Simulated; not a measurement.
# CaSe: a trial structure relaxed, part 2 of 2

Where does this trial cell of CaSe go when cell and atoms are let free?

DFT PBE, scalar-relativistic, plane waves, PAW.

## (4) Full relaxation

The end of the coarse run is the new start.

input.yaml

```yaml
crystal:
  lattice:
    - [4.0301108602, 0.0, 0.0]
    - [0.0, 4.0301108602, 0.0]
    - [0.0, 0.0, 23.8]
  atoms:
    - { symbol: Ca, position: [0.0, 0.0, 0.2941176471] }
    - { symbol: Se, position: [0.5, 0.5, 0.2941176471] }
  periodic: [true, true, false]
basis:
  ecutwfc: 420
kpoints:
  mp_grid: { grid: [8, 8, 1] }
hamiltonian:
  xc: pbe
scf:
  occupations: { method: gaussian, width: 0.02 }
output:
  forces: true
  stress: true
  eigenvalues: true
  write_density: true
  write_potential: true
  elf: true
  volumetric_format: npy
relax:
  adjacent_minimum: "off"
  f_tol: 0.01
  max_steps: 80
  cell: { stress_2d_tol: 0.02 }
```

Run with:

```console
$ dft run input.yaml --threads 1 --pin off --max-ram 2048MiB --backend cpu --events-out ev --progress --plain --runs-dir out
```

Standard output (excerpt; [...] marks lines left out):

```text
Warning: RAYON_NUM_THREADS=1 ignored (pool sized by the plan → 1); use --threads N
[...]
Pseudopotentials: kind: paw
Pseudopotential: Ca, paw, valence charge 10, recommended cutoff 420 eV (normal), Ca.paw
Pseudopotential: Se, paw, valence charge 16, recommended cutoff 420 eV (normal), Se.paw
Functional definition: PBE
[...]
Crystal: 2 atoms, lattice volume = 386.555 Å³
Basis set: ecut = 420 eV, 7559 PW (Γ), exchange–correlation on 54×54×320 points (8 copies of the dense FFT grid, shifted against one another)
Bands: 17, of which v1, the nominal top of the filled ones, is band 13 counted from 1 (12 counted from 0)
Symmetry: 16 space group operations
Space group: P4/mmm (ITA 123), of the structure as read, at distance tolerance 7.3e-5 Å
k-points: 15 of 64
[...]
SCF iter   1: F=—  HF=-7289.131264 eV  |F-HF|=—  |Δ(HF+E_count)|=         —  Δρ=5.75e-4  dr2=3.18e-3  ethr=1.77e-3  ⟨swp⟩=17.9  Hψ=2477  notcnv=0
[...]
  atom   2  Se    -0.00000000     0.00000000     0.00000000
[...]
--- 2D stress c σ (N/m, compression-positive) ---
       -0.019808       0.000000       0.000000
        0.000000      -0.019808       0.000000
        0.000000       0.000000       0.000000
  P = ½ c Tr σ = -0.0198 N/m
--- Band table (eV; the first three rows and the last of 15) ---
  k-point 0: bands = ["-50.1347", "-50.1272", "-50.1250", "-50.1237", "-50.1237", "-44.7572", "-25.9294", "-25.6787", "-25.6787", "-15.7613", "-5.6439", "-4.6056", "-4.6056", "-2.1094", "-2.0219", "-0.4080", "-0.0757"]
[...]
  ° read free of the cell's end (the report's vacuum.weakly_bound_levels)
--- Relaxed structure (1 steps of the walk, 1 accepted, 1 SCFs on fresh bases) ---
  F+E_penalty+E_count = -7289.13175953 eV   max|allowed force component| = 2.367e-29 eV/Å   (the final SCF, on the basis selected at the relaxed cell)
  cell:  # Å, volume = 386.5547 Å³
    - [4.0301108602, 0.0, 0.0]
    - [0.0, 4.0301108602, 0.0]
    - [0.0, 0.0, 23.8]
  atoms:
    - { symbol: Ca, position: [0.0, 0.0, 0.2941176471] }
    - { symbol: Se, position: [0.5, 0.5, 0.2941176471] }
```

It took 18 s on 1 thread of Arm Neoverse V1, shared host; peak memory 0.51 GiB.

Relaxation path:

```csv
step,energy from step 1 (eV/cell),largest force component (eV/Å),area (Å²)
1,0.0000,0.0000,16.242
2,0.0000,0.0000,16.242
```

Step 1 is the start. The plane-wave basis is chosen anew at step 2, where the geometry repeats and the energy can jump.

```csv
,before,after
a (Å),4.030,4.030
b (Å),4.030,4.030
γ (°),90.0,90.0
area (Å²/atom),8.12,8.12
thickness between outermost nuclei (Å),0.00,0.00
shortest distance (Å),2.850,2.850
layer group,p4/mmm (No. 61),p4/mmm (No. 61)
```

Density in a lattice plane of the grid's cell (edges 4.03 and 4.03 Å, at 0.294 of the third edge), which holds Ca and Se.

Values in e/Å³, 12 rows by 12 columns:
```
 5.44  4.01  1.48  0.29  0.11  0.10  0.11  0.10  0.11  0.29  1.48  4.01
 2.12  1.48  0.57  0.21  0.18  0.22  0.24  0.22  0.18  0.21  0.57  1.48
 0.36  0.29  0.21  0.24  0.36  0.50  0.57  0.50  0.36  0.24  0.21  0.29
 0.09  0.11  0.18  0.36  0.67  1.31  1.89  1.31  0.67  0.36  0.18  0.11
 0.07  0.10  0.22  0.50  1.31  7.72 16.37  7.72  1.31  0.50  0.22  0.10
 0.08  0.11  0.24  0.57  1.89 16.37 37.99 16.37  1.89  0.57  0.24  0.11
 0.07  0.10  0.22  0.50  1.31  7.72 16.37  7.72  1.31  0.50  0.22  0.10
 0.09  0.11  0.18  0.36  0.67  1.31  1.89  1.31  0.67  0.36  0.18  0.11
 0.36  0.29  0.21  0.24  0.36  0.50  0.57  0.50  0.36  0.24  0.21  0.29
 2.12  1.48  0.57  0.21  0.18  0.22  0.24  0.22  0.18  0.21  0.57  1.48
 5.44  4.01  1.48  0.29  0.11  0.10  0.11  0.10  0.11  0.29  1.48  4.01
 6.91  5.44  2.12  0.36  0.09  0.07  0.08  0.07  0.09  0.36  2.12  5.44
```
Columns run along the first of these edges and rows up along the second, over one cell in 12 and 12 even steps from the bottom left corner. Atoms in the plane (fractional): Ca at (0.00, 0.00), Se at (0.50, 0.50).

ELF in the same plane.

Ten even steps from ' ' (0.04) to '@' (0.86):
```
@@@@@@@@@@**--      ..........      --**@@@@@@@@
@@@@@@@@%%++..    ::--======--::    ..++%%@@@@@@
@@@@@@%%++::  ..::++**######**++::..  ::++%%@@@@
%%##**==::....--**##%%%%%%%%%%##**--....::==**##
----::....::==**%%@@@@@@@@@@@@@@%%**==::....::--
        ::==##%%@@@@@@@@@@@@@@@@@@%%##==::      
      ::==##%%@@@@@@%%%%##%%%%@@@@@@%%##==::    
    ::==##%%@@@@@@%%**++==++**%%@@@@@@%%##==::  
  ..--++##%%@@@@%%##==::..::==##%%@@@@%%##++--..
  ..--**%%%%@@@@%%**--..  ..--**%%@@@@%%%%**--..
  ..--++##%%@@@@%%##==::..::==##%%@@@@%%##++--..
    ::==##%%@@@@@@%%**++==++**%%@@@@@@%%##==::  
      ::==##%%@@@@@@%%%%##%%%%@@@@@@%%##==::    
        ::==##%%@@@@@@@@@@@@@@@@@@%%##==::      
----::....::==**%%@@@@@@@@@@@@@@%%**==::....::--
%%##**==::....--**##%%%%%%%%%%##**--....::==**##
@@@@@@%%++::  ..::++**######**++::..  ::++%%@@@@
@@@@@@@@%%++..    ::--======--::    ..++%%@@@@@@
@@@@@@@@@@**--      ..........      --**@@@@@@@@
%%%%@@@@@@##--                      --##@@@@@@%%
```
Columns run along the first of these edges and rows up along the second, over one cell in 24 and 20 even steps from the bottom left corner. Atoms in the plane (fractional): Ca at (0.00, 0.00), Se at (0.50, 0.50).

Both are smooth fields of the valence electrons: close to the nuclei they are not physical.

The highest ELF values outside the cores: 0.81 in the shell around Se, 0.9 Å from Se.

## (5) The same system, input altered

input.yaml

```yaml
crystal:
  lattice:
    - [4.0301108602, 0.0, 0.0]
    - [0.0, 4.0301108602, 0.0]
    - [0.0, 0.0, 23.8]
  atoms:
    - { symbol: Ca, position: [0.0, 0.0, 0.2941176471] }
    - { symbol: Se, position: [0.5, 0.5, 0.2941176471] }
  periodic: [true, true, false]
basis:
  ecutwfc: "400 K"
kpoints:
  mp_grid: { grid: [8, 8, 1] }
hamiltonian:
  xc: pbe
scf:
  occupations: { method: gaussian, width: 0.02 }
  max_iter: 60
output:
  forces: true
  eigenvalues: true
  stress: true
```

Run with:

```console
$ dft run input.yaml --threads 1 --pin off --max-ram 2048MiB --backend cpu --events-out ev --progress --plain --runs-dir out
```

Standard output:

```text
Error: inconsistent input (basis.ecutwfc, kpoints): the smallest per-k basis holds n_pw = 0 plane waves (k-point 1, counted from 0 among those solved) but the deck needs at least 14 band(s) per channel, and no run solves more bands than the smallest per-k basis has plane waves; raise basis.ecutwfc until the smallest per-k basis, which caps the automatic band count, holds at least 14 plane waves
```

It took 0.06 s on 1 thread of Arm Neoverse V1, shared host; peak memory 0.072 GiB.

## (6) Why it ended so

The run ended at the input check. Its message: «inconsistent input (basis.ecutwfc, kpoints): the smallest per-k basis holds n_pw = 0 plane waves (k-point 1, counted from 0 among those solved) but the deck needs at least 14 band(s) per channel ...»

Look at the input: basis.ecutwfc is 400 K. The unit is at fault. At this value the smallest basis holds 0 plane waves, fewer than the 14 bands to be solved.

What to do: set basis.ecutwfc to 420.

## (7) Outcome

What follows sums up all 2 parts. Changes of volume or cell count from the first structure of part 1.

```
                              quantity                                value
symmetry at the end (tolerance 0.02 Å)          layer group p4/mmm (No. 61)
                          relaxed cell  a = 4.030 Å, b = 4.030 Å, γ = 90.0°
                                  area                         8.12 Å²/atom
    thickness between outermost nuclei                               0.00 Å
              energy over the elements                        -1.60 eV/atom
                       gap on the mesh                              2.50 eV
```

What this shows: The layer group p4/mmm (No. 61) is kept, and the area per atom shrinks by 38.5 % from the first guess. A negative formation energy is needed for stability but isn't enough; other structures and compounds were not set against it here. No finished test with a distortion of lower symmetry is shown, so the end may be a saddle point.
